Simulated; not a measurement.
# ZrB (Pmm2) in the unnamed code: convergence with ecutfock ratio

Aim: find how far ecutfock ratio must go before the results for ZrB settle, at PBE0. This setting moves, with any that are tied to it; all else stays.

Program: the unnamed code. These are calculated values, not measurements. Logs are shortened: lines on timing, memory, paths and dates and some standing lists are left out, and cuts for length are marked.

## (1) The structure

The structure is orthorhombic, space group Pmm2 (No. 25). The conventional cell has a = 3.306 Å, b = 3.355 Å, c = 2.943 Å, α = 90.00°, β = 90.00°, γ = 90.00°. Zr (site symmetry mm2) has 8 B at 2.60 to 2.99 Å and 2 Zr at 2.94 Å as nearest neighbours. Around B (site symmetry mm2) lie 8 Zr at 2.60 to 2.99 Å and 2 B at 2.94 Å.

The cell was built by a generator and needn't be a form met in nature.

## (2) With ecutfock ratio 1

File input.yaml:

```yaml
crystal:
  lattice:
    - [3.30628789, 0.0, 0.0]
    - [0.0, 3.35484189, 0.0]
    - [0.0, 0.0, 2.94334259]
  atoms:
    - { symbol: Zr, position: [0.0, 0.5, 0.14302014] }
    - { symbol: B, position: [0.5, 0.0, 0.76846692] }
hamiltonian:
  xc: pbe0
  pseudopotentials: { kind: paw, source: jth }
kpoints:
  mp_grid: { grid: [4, 4, 5] }
scf:
  occupations: { method: fermi_dirac, width: 0.1 }
  exx: { ecutfock_ratio: 1 }
output:
  forces: true
  stress: true
  eigenvalues: true
```

Potentials or basis: JTH PAW.

Launch:

```bash
$ dft run input.yaml --threads 2 --pin off --max-ram 5632MiB --backend cpu --events-out ev --progress --plain --runs-dir out
```

What it wrote:

```text
Warning: the checks of this Zr dataset prove no rule for summing its radial tables, as where they were carried onto another mesh than they were made on, and Gregory's rule is taken, under which a leading mesh point left out moves its sums only by what lay on the interval it spanned. That does not make them correct, and they differ from Quantum ESPRESSO's on this file; a re-export a fraction of a mesh step off can move them. hamiltonian.pseudopotentials.radial_quadrature: simpson_from_first_knot sums it by `pw.x`'s rule; on a PAW file no value gives `pw.x`'s numbers. What more to know: hamiltonian.pseudopotentials.radial_quadrature, in the input reference
Warning: the checks of this B dataset prove no rule for summing its radial tables, as where they were carried onto another mesh than they were made on, and Gregory's rule is taken, under which a leading mesh point left out moves its sums only by what lay on the interval it spanned. That does not make them correct, and they differ from Quantum ESPRESSO's on this file; a re-export a fraction of a mesh step off can move them. hamiltonian.pseudopotentials.radial_quadrature: simpson_from_first_knot sums it by `pw.x`'s rule; on a PAW file no value gives `pw.x`'s numbers. What more to know: hamiltonian.pseudopotentials.radial_quadrature, in the input reference
Warning: output.stress: scf.convergence.dr2_threshold = 1e-7 eV (the SCF's general default) is looser than the 2e-10 eV advised for a printed stress (1e-10 eV for each atom of the cell: 2). What an SCF threshold leaves in a stress goes as its square root, and in the free energy as the threshold itself, and one threshold admits the most on a small cell: of the crystals measured, under no hybrid functional and no lock of the moments, on runs that ended without the residual-converged pass, on stresses that held no estimate of that error, the worst erred by over 100 MPa in a component at 1e-7 eV an atom and by under 5 at 1e-10. Set scf.convergence.dr2_threshold to 2e-10 eV or tighter. The threshold is an SCF's pass mark: one that does not reach it within its budget of iterations ends unconverged, or closes short of it on a stop that the run arms, and scf.convergence.dr2_threshold's page says what that costs each kind of run
Warning: output.stress: scf.exx.energy_threshold = 1e-6 eV is looser than the 2e-8 eV advised for a stress under a hybrid functional (1e-8 eV for each atom of the cell: 2). Every SCF of the exchange loop can meet its threshold on dr2 while the loop round them stops early: no threshold on dr2 bounds what that leaves in the stress. Set scf.exx.energy_threshold to 2e-8 eV or tighter. The threshold is the loop's pass mark: a loop that does not reach it within its budget of cycles ends unconverged, and scf.exx.energy_threshold's page has the law
settings of this run that can trade accuracy for cost: scf.exx.ecutfock_ratio: 1 (norm-conserving) | under the files' recommended ratio and basis.ecutrho_ratio (paw). Do not mix this run's numbers with those of runs without the same settings; the input reference describes each key
Warning: RAYON_NUM_THREADS=2 ignored (pool sized by the plan → 2); use --threads N
Engine: dft, aarch64-unknown-linux-gnu
Pseudopotentials: kind: paw
Pseudopotential: Zr, paw, valence charge 12, recommended cutoff 990 eV (normal), Zr.paw
Pseudopotential: B, paw, valence charge 3, recommended cutoff 630 eV (normal), B.paw
Functional definition: PBE0
  parameter a = 0.25
  parameter kappa = 0.804
  parameter beta = 0.06672455060314922
  exchange = (1 - a)*pbe_x(kappa = kappa, mu = beta*pi^2/3) + a*exact_x
  correlation = pbe_c(beta = beta)
Crystal: 2 atoms, lattice volume = 32.648 Å³
Basis set: ecut = 990 eV, 2355 PW (Γ), exchange–correlation on 72×72×64 points (8 copies of the dense FFT grid, shifted against one another)
Bands: 12, of which v1, the nominal top of the filled ones, is band 8 counted from 1 (7 counted from 0)
Symmetry: 4 space group operations
Space group: Pmm2 (ITA 25), of the structure as read, at distance tolerance 3.2e-5 Å
k-points: 27 of 80 (time reversal used)
Non-local potential: Zr, projectors of the file, l = 0: 2, l = 1: 2, l = 2: 2
Non-local potential: B, projectors of the file, l = 0: 2, l = 1: 2
PAW form: soft (Blöchl's): semilocal exchange-correlation on the pseudo side does not see the compensation charge
PAW frozen core: Zr, regenerated for the run's functional, and the local potential with it (the file was generated under x = pbe(κ = 0.804, μ = 0.2195149727645171), c = pbe(β = 0.06672455060314922))
PAW frozen core: B, regenerated for the run's functional, and the local potential with it (the file was generated under x = pbe(κ = 0.804, μ = 0.2195149727645171), c = pbe(β = 0.06672455060314922))
PAW one-centre angular grid: Zr, 590 points (default); XC on 64 Gauss nodes
PAW one-centre angular grid: B, 110 points (default); XC on 64 Gauss nodes
Initial density: superposition of atomic densities (chi_scale 0.1, normalization cell, long waves kept (reshape's long-wave potential 0.00 eV rms))
Initial wavefunctions: pseudopotential atomic-orbital guess
Functional: x = pbe(κ = 0.804, μ = 0.2195149727645171), c = pbe(β = 0.06672455060314922), warm-up for x = 0.75 pbe(κ = 0.804, μ = 0.2195149727645171) + 0.25 exact, c = pbe(β = 0.06672455060314922)
SCF iter   1: F=—  HF=-4336.320022 eV  |F-HF|=—  |Δ(HF+E_count)|=         —  Δρ=8.63e-2  dr2=5.33e0  ethr=1.00e-1  ⟨swp⟩=3.0  Hψ=1142  notcnv=0
preconditioner: auto → none  [metal: Δε(μ)=0.037 eV  Ē_g=6.938 eV  σ=0.100 eV  W_gap=0.09  n_scr=6 (ndim 8)  ℏωp=17.2 eV  f_vac=0.000  D(μ)=2.24/eV (n_scr^D=26)  sad-step TF]
[... 59 lines left out ...]
hybrid SCF converged: 3 outer / 25 inner (+10 warm-up), last move |dexx| = 8.66e-4 eV, tail = 1.64e-8 eV
Stability not checked: this state was not tested for a lower state beside it, because the functional holds exact exchange (a hybrid, or Hartree-Fock), whose exchange loop this test does not read (fock_operator; see scf.lower_state_search)
Free energy (F): -4337.063718 eV
Frozen-core exchange: fock
Harris-Foulkes:  -4337.063718 eV  (|F-HF|=1.82e-12)
Internal energy: -4337.047919 eV  (E = F + TS)
E sigma→0 (E₀):  -4337.055818 eV
Entropy (-TS):   -0.015800 eV (-7.900 meV/atom)
Fermi energy:    11.731591 eV
--- Per-component energies (eV) ---
  E_band       = -135.884210
  E_kinetic    = 367.182187
  E_local      = -953.639197  (includes V_loc(G=0)·N_el)
  E_nonlocal   = 357.708192
  E_hartree    = 227.128105
  E_xc         = -163.863562
  E_vxc        = -188.091712  (∫ρ·V_xc dr)
  E_exx        = -41.514159  (= α·E_x^exact, valence–valence)
  E_paw        = -3027.585783  (= ΣΔE_a)
  E_vpaw       = -90.271666  (= ΣTr[D̂ρ^β])
  E_aug_tail   = -0.000001  (compensation charges beyond the density's cutoff)
  E_ewald      = -1102.064129
  E_core_change = -0.399573  (= ΣΔE_core)
  E_smearing   = -0.015800  (= −TS)
  E_closure    = -0.000000  (closes the sum)
  Σ components = -4337.063718   (vs F -4337.063718, Δ=9.09e-13)
--- Forces (eV/Å), atoms counted from 1 ---
  atom   1  Zr     0.00000000    -0.00000000    -0.28059644
  atom   2  B      0.00000000    -0.00000000     0.28077957
  max |Σ_I F_I| component: 1.83e-4 eV/Å
--- Stress (GPa, compression-positive) ---
      -20.057286       0.000000      -0.000000
        0.000000     -16.686805       0.000000
       -0.000000       0.000000     -16.738621
  P = ⅓ Tr σ = -17.8276 GPa (-178.276 kbar)
--- Band table (eV; the first three rows and the last of 27) ---
  k-point 0: bands = ["-41.2756", "-17.7071", "-17.6778", "-17.3383", "1.0068", "9.0816", "9.9334", "13.6131", "13.9571", "15.7688", "17.4633", "17.5033"]
  k-point 1: bands = ["-41.2284", "-17.7828", "-17.6598", "-17.6314", "1.7960", "9.4767", "10.4446", "12.7386", "13.1043", "15.9589", "16.0441", "17.8633"]
  k-point 2: bands = ["-41.1510", "-18.4439", "-17.5822", "-17.5576", "3.7867", "7.3764", "11.0416", "11.3562", "11.5384", "16.4874", "18.4519", "18.9761"]
  k-point 26: bands = ["-41.0866", "-18.2943", "-17.9246", "-17.8908", "5.6850", "7.3579", "7.3906", "9.8452", "17.2774", "17.3690", "17.4251", "18.1671"]
settings of this run that can trade accuracy for cost: scf.exx.ecutfock_ratio: 1 (norm-conserving) | under the files' recommended ratio and basis.ecutrho_ratio (paw). Do not mix this run's numbers with those of runs without the same settings; the input reference describes each key
```

Run time: 38 s. Hardware: 2 threads of Arm Neoverse V2, shared host; peak memory 1.8 GiB.

What came out:

* Free energy: -4337.0637 eV
* Pressure: -17.8 GPa
* Largest force: 0.281 eV/Å
* Band gap on the k mesh: none (metal or under the smearing width)

## (3) With ecutfock ratio 2

input.yaml: that of step 2 with these lines changed.

```diff
@@ -15,3 +15,3 @@
   occupations: { method: fermi_dirac, width: 0.1 }
-  exx: { ecutfock_ratio: 1 }
+  exx: { ecutfock_ratio: 2 }
 output:
```

Potentials or basis: JTH PAW.

Launch:

```bash
$ dft run input.yaml --threads 2 --pin off --max-ram 5632MiB --backend cpu --events-out ev --progress --plain --runs-dir out
```

Wall time 55 s (2 threads of Arm Neoverse V2, shared host); peak memory 2 GiB.

Results:

```
Free energy            : -4337.0637 eV
Pressure               : -17.8 GPa
Largest force          : 0.281 eV/Å
Band gap on the k mesh : none (metal or under the smearing width)
```

## (4) With ecutfock ratio 3

input.yaml: that of step 3 with these lines changed.

```diff
@@ -15,3 +15,3 @@
   occupations: { method: fermi_dirac, width: 0.1 }
-  exx: { ecutfock_ratio: 2 }
+  exx: { ecutfock_ratio: 3 }
 output:
```

Launch:

```bash
$ dft run input.yaml --threads 2 --pin off --max-ram 5632MiB --backend cpu --events-out ev --progress --plain --runs-dir out
```

Run time: 61 s. Hardware: 2 threads of Arm Neoverse V2, shared host; peak memory 2.2 GiB.

The run converged. Its results:

```
Free energy            : -4337.0637 eV
Pressure               : -17.8 GPa
Largest force          : 0.281 eV/Å
Band gap on the k mesh : none (metal or under the smearing width)
```

## (5) With ecutfock ratio 4

input.yaml: that of step 4 with these lines changed.

```diff
@@ -15,3 +15,3 @@
   occupations: { method: fermi_dirac, width: 0.1 }
-  exx: { ecutfock_ratio: 3 }
+  exx: { ecutfock_ratio: 4 }
 output:
```

Launch:

```bash
$ dft run input.yaml --threads 2 --pin off --max-ram 5632MiB --backend cpu --events-out ev --progress --plain --runs-dir out
```

Run time: 63 s. Hardware: 2 threads of Arm Neoverse V2, shared host; peak memory 2.2 GiB.

It converged, with:

| Item | Value |
| --- | --- |
| Free energy | -4337.0637 eV |
| Pressure | -17.8 GPa |
| Largest force | 0.281 eV/Å |
| Band gap on the k mesh | none (metal or under the smearing width) |

## (6) Result

```tsv
ecutfock ratio	energy less the tightest run, at zero smearing (meV/atom)	SCF cycles	CPU time (s)	peak memory (GiB)
1	0.00	35	74	1.8
2	0.00	36	110	2
3	0.00	35	120	2.2
4	0.00	35	120	2.2
```

Against the tightest run, the energy stays within 1 meV/atom from 1 on. The tightest run that finished is the yardstick and may itself not be fully converged.

Caveats: all runs use coarse meshes; so large a pressure means that the cell lies far from this level's equilibrium, or that cutoff or potentials fall short; the thresholds are loose for stress.
